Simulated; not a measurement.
**SiO2 with Hf replacing Si — gradients around a point defect**

Defect: Hf replacing Si, neutral cell, 24 atoms; a supercell of SiO2 (space group Ima2) built from an entry of the Crystallography Open Database (COD; perhaps a calculated or model structure), with the ions relaxed around the defect (PBE).

```
Hf Si O
1.0
    -5.10850    3.97895    2.47825
    10.21700   -7.95790    4.95650
     5.10850    3.97895   -2.47825
Hf Si O
1 7 16
Direct
  0.88974 0.30463 0.46450
  0.80846 0.78675 0.45151
  0.18332 0.20174 0.53868
  0.13530 0.70308 0.54668
  0.89963 0.45681 0.77179
  0.86106 0.96418 0.75246
  0.11799 0.01975 0.23804
  0.10733 0.56172 0.23762
  0.82907 0.39140 0.25263
  0.83568 0.84349 0.23582
  0.53180 0.29463 0.72021
  0.49801 0.82241 0.72722
  0.92751 0.09195 0.64649
  0.89680 0.54254 0.59850
  0.46469 0.09855 0.38840
  0.43995 0.62613 0.39773
  0.06637 0.42095 0.74510
  0.94725 0.91137 0.63632
  0.07505 0.10530 0.32590
  0.11209 0.67212 0.31302
  0.18305 0.31505 0.46389
  0.02975 0.77308 0.54688
  0.09732 0.03655 0.00104
  0.08445 0.56668 0.99957
```

Atoms are numbered from 1 in the order listed; like atoms form one site, named after its first atom.

The defect sits at fractional position (0.8897, 0.3046, 0.4645).

Computed with an electronic-structure code: DFT, r2SCAN, plane waves and PAW, scalar-relativistic, 500 eV cutoff, Γ-centred 4×2×3 k-points, Fermi–Dirac smearing 0.01 eV.

V_zz is the principal component of the electric field gradient with the largest magnitude, η = (V_xx − V_yy)/V_zz and C_Q = eQV_zz/h.

Moments used: Q(177Hf) = 3365 mb; Q(17O) = -25.58 mb. A dash for C_Q marks nuclei without such a moment.

The last gradient column comes from a run on the pure host: its own cell of 12 atoms at the same lattice, r2SCAN, 6×6×6 k-points, ions relaxed with PBE. Small differences can come from the two k-meshes. The host run has forces up to 0.4 eV/Å, so its positions are off equilibrium and its gradients hang on them.

Q: List the sites by distance from the defect with their parameters.

A: The run is not spin-polarised.

| site | atoms alike | distance (Å) | to the next image (Å) | V_zz (10²¹ V/m²) | η | C_Q (MHz) | V_zz (η) in the pure host |
| --- | --- | --- | --- | --- | --- | --- | --- |
| Hf | 1 | 0.00 | 6.93 | 12.82 | 0.41 | 1043 | Si -0.64 (0.75) |
| O21 | 1 | 1.93 | 5.01 | 4.73 | 0.21 | -2.92 | 9.40 (0.18) |
| O15 | 1 | 1.95 | 6.56 | 5.15 | 0.14 | -3.18 | 8.76 (0.32) |
| O9 | 1 | 1.95 | 5.91 | 5.03 | 0.14 | -3.11 | 8.76 (0.32) |
| O17 | 1 | 1.96 | 5.37 | 4.74 | 0.45 | -2.93 | 8.50 (0.35) |
| Si5 | 1 | 3.07 | 5.08 | -1.62 | 0.40 | – | -0.64 (0.75) |
| Si3 | 1 | 3.15 | 4.18 | 0.79 | 0.78 | – | -0.64 (0.75) |
| Si8 | 1 | 3.18 | 5.79 | 1.43 | 0.25 | – | -0.64 (0.75) |
| O16 | 1 | 3.19 | 6.25 | 7.83 | 0.49 | -4.85 | 8.76 (0.32) |
| Si7 | 1 | 3.25 | 5.71 | 0.62 | 0.35 | – | -0.64 (0.75) |
| O13 | 1 | 3.26 | 5.53 | 8.21 | 0.57 | -5.08 | 8.76 (0.32) |
| O11 | 1 | 3.43 | 4.30 | 8.63 | 0.26 | -5.34 | 8.76 (0.32) |
| Si6 | 1 | 4.85 | 5.23 | 1.04 | 0.57 | – | -0.64 (0.75) |
| O22 | 1 | 5.11 | 5.14 | 9.25 | 0.10 | -5.72 | 9.40 (0.18) |

The nearest sites are listed, then the nearest (where missing) and the farthest of each element: 14 of 24 sites, with |V_zz| up to 9.13 on the others.

Against the pure host, among the host's own atoms, the gradient tensor moves most on O21 at 1.93 Å, by 6.37 along its most changed direction (V_zz from 9.40 to 4.73); on O22, the farthest listed (5.11 Å), it moves by 1.72. On Si3, Si8, Si7 and Si6 the largest value lies along another axis than in the host, so the two V_zz can't be compared directly.

The impurity has 4 O at 1.93–1.96 Å; also 1 O at 3.19 Å.

The defect repeats with the cell of 24 atoms, so it feels its images. Si6 and O22 lie about as near to a second image as to the first, so V_zz and η there (zeros too) aren't those beside a lone defect. Without spin–orbit coupling the gradients at and beside Hf can be off by some per cent, at some sites by more. At these positions the forces reach 0.5 eV/Å with r2SCAN.

Of two timed runs behind this (inputs of 12 to 24 atoms), the shorter took 3.2 min of wall time and the longer 3.9 min, on one thread of Arm Neoverse N1 or Arm Neoverse V1. Launch command: `dft run input.yaml --threads 1 --pin off --max-ram 3072MiB --backend cpu --events-out ev --progress --plain --runs-dir out`. The machines were shared, so the times are rough. The program was a development build.
